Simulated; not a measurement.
Computed with DFT PBE, scalar-relativistic, plane waves, PAW. Settings: cutoff 420 eV, Γ-centred meshes spaced at most about 0.3 Å⁻¹ (2π included), Gaussian smearing. No spin polarisation.

Temperature and zero-point effects are left out.

Compare these two cells of Mg3BeTe4, each relaxed at this level.

A. Space group P-43m (No. 215), cubic, a = 6.296 Å. Mg has 4 Te at 2.81 Å; around Be lie 4 Te at 2.50 Å; around Te lie 1 Be at 2.50 Å and 3 Mg at 2.81 Å.

B. Space group P-4m2 (No. 115), tetragonal, a = 4.399 Å, c = 12.923 Å. Mg on a site of symmetry 2mm has 4 Te at 2.79–2.80 Å; Mg on a site of symmetry -4m2 has 4 Te at 2.79 Å; Be has 4 Te at 2.55 Å; Te on its first site is surrounded by 2 Be at 2.55 Å and 2 Mg at 2.80 Å; Te on its second site has 4 Mg at 2.79 Å.

Problem. Which form is favoured at zero pressure, and by what margin per atom?

Solution. A is lower, by 10 meV/atom. A has Mg and Be ordered on zinc blende sites, space group P-43m (No. 215), 31.2 Å³/atom and a gap of 2.35 eV on its mesh; B has Mg and Be ordered on zinc blende sites, space group P-4m2 (No. 115), 31.3 Å³/atom and a gap of 2.29 eV. Both come from invented guesses. The lowest form computed isn't among them: it has Mg and Be ordered on wurtzite sites, space group Pmn2_1 (No. 31), 31.2 Å³/atom and lies 15 meV/atom below the best shown.

These runs have no spin–orbit coupling, which can matter for Te. Kohn–Sham gaps at this level usually fall short of measured ones. The missing spin–orbit coupling can work the other way here. Cells relaxed within their symmetry can be saddle points. Some structure types and database cells were kept out of the candidates from the start, so a known form may be missing.
